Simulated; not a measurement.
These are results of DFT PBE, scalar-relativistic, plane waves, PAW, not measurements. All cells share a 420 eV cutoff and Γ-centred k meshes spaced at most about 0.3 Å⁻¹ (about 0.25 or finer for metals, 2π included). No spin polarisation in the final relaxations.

These are static total energies at zero pressure.

Two relaxed structures of Ta5AlN6:

A.

```
Ta Al N
1.0
     5.33266    0.00000    0.00000
    -2.66633    4.61822    0.00000
     0.00000    0.00000    5.77371
Ta Al N
5 1 6
Direct
  0.00000 0.00000 0.00000
  0.33333 0.66667 0.25332
  0.33333 0.66667 0.74668
  0.66667 0.33333 0.25332
  0.66667 0.33333 0.74668
  0.00000 0.00000 0.50000
  0.50000 0.00000 0.00000
  0.50000 0.00000 0.50000
  0.50000 0.50000 0.00000
  0.50000 0.50000 0.50000
  0.00000 0.50000 0.00000
  0.00000 0.50000 0.50000
```

B.

```
Ta Al N
1.0
     2.99050    0.00000    0.00000
     0.00000    4.34960    0.00000
     0.00000    0.00000    9.65240
Ta Al N
5 1 6
Direct
  0.00000 0.00000 0.00000
  0.00000 0.00000 0.32646
  0.00000 0.00000 0.67354
  0.50000 0.50000 0.82024
  0.50000 0.50000 0.17976
  0.50000 0.50000 0.50000
  0.00000 0.50000 0.36083
  0.00000 0.50000 0.63917
  0.50000 0.00000 0.84004
  0.00000 0.50000 0.00000
  0.50000 0.00000 0.15996
  0.50000 0.00000 0.50000
```

Problem. Which would you expect to be lower, and how large is the difference?

Solution. B is lower, by 206 meV/atom. A has space group P6/mmm (No. 191), 11.8 Å³/atom and no gap on its mesh; B has Ta and Al ordered on rock salt sites, space group Pmmm (No. 47), 10.5 Å³/atom and no gap. Counting N atoms around Al and Ta (those within 1.25 times the shortest such distance or 1.15 times the sum of covalent radii; the shortest distance is added where it is long for a bond), A has Ta 6, Al 6 from 2.7 Å and B has Ta 6, Al 6. The denser one is the lower, and pressure would at first widen the difference. Both come from invented guesses.

These runs have no spin–orbit coupling, which can matter for Ta. Cells relaxed within their symmetry can be saddle points.

The equal coordination numbers hide the main difference between the two structures. In A, Al sits at the centre of a flat hexagon of N atoms 2.7 Å away, too far for normal Al–N bonds, and one of the five Ta atoms has the same kind of site. The other four Ta atoms have compact trigonal prisms, an environment that suits Ta(III) well. B gives every cation a bonding octahedron, so its advantage probably comes mostly from removing the two underbonded sites rather than from a general preference of Ta for rock salt; TaN itself favours hexagonal structures. With Al(III) and nitride ions, Ta keeps on average two d electrons, consistent with the missing gap in both.

The 206 meV/atom therefore probably overstates the penalty for a hexagonal framework. Symmetry pins the N atoms in A midway between neighbouring hexagon centres, whereas in ε-TaN they shift off the midpoints to give the planar site three short bonds, a distortion not tested here.

Timing: of two of the runs behind this (PBE cell relaxation; inputs of 12 atoms), the shorter took 8.1 min of wall time and the longer 19 min, on one thread of Intel Xeon at 2.5 GHz (Skylake/Cascade Lake). Launch command: `dft run input.yaml --threads 1 --pin off --max-ram 2560MiB --backend cpu --events-out ev --progress --plain --runs-dir out`. The hosts were shared, and the program was a development build.
